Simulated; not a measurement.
This input for CdI2-type PtP2 was spoiled on purpose:

```yaml
crystal:
  lattice:
    - [3.400966587394, 0.0, 0.0]
    - [-1.700483293697, 2.945323462105, 0.0]
    - [0.0, 0.0, 4.5523801796]
  atoms:
    - { symbol: Pt, position: [0.0, 0.0, 0.0] }
    - { symbol: P, position: [0.3333333333333, 0.6666666666667, 0.3315408551] }
    - { symbol: P, position: [0.6666666666667, 0.3333333333333, 0.6684591449] }
basis:
  ecutwfc: 420
  ecutrho_ratio: 4
kpoints:
  mp_grid: { grid: [12, 12, 8], kspacing: 0.3 }
hamiltonian:
  xc: pbe
scf:
  occupations: { method: gaussian, width: 0.05 }
  max_iter: 100
output:
  forces: true
  stress: true
```

Launched as:
```sh
dft run input.yaml --threads 2 --pin off --max-ram 2662MiB --backend cpu --events-out ev --progress --plain --runs-dir out
```

Task: What is wrong with it?

Result: Both a mesh and a spacing. Against the sound input: kpoints.mp_grid.kspacing: 0.3 (the cap on iterations is only a precaution).

What the program printed:

```
Error: invalid value for `kpoints.mp_grid.kspacing`: mutually exclusive with `grid` — set one or the other
```

The input was refused before any iteration. It ran for 0.04 s on 2 threads of Arm Neoverse V2, on a shared host, peak memory 0.074 GiB. The run before the change (PBE, 420 eV, 12×12×8 mesh) gave:

| run | P (GPa) | gap on the mesh (eV) | cell moment (μB) | largest force component (eV/Å) |
| --- | --- | --- | --- | --- |
| sound | 0.0 | metal | – | 0.001 |

This is a trial structure; measured cells of the compound in the Crystallography Open Database are in space group Pa-3.
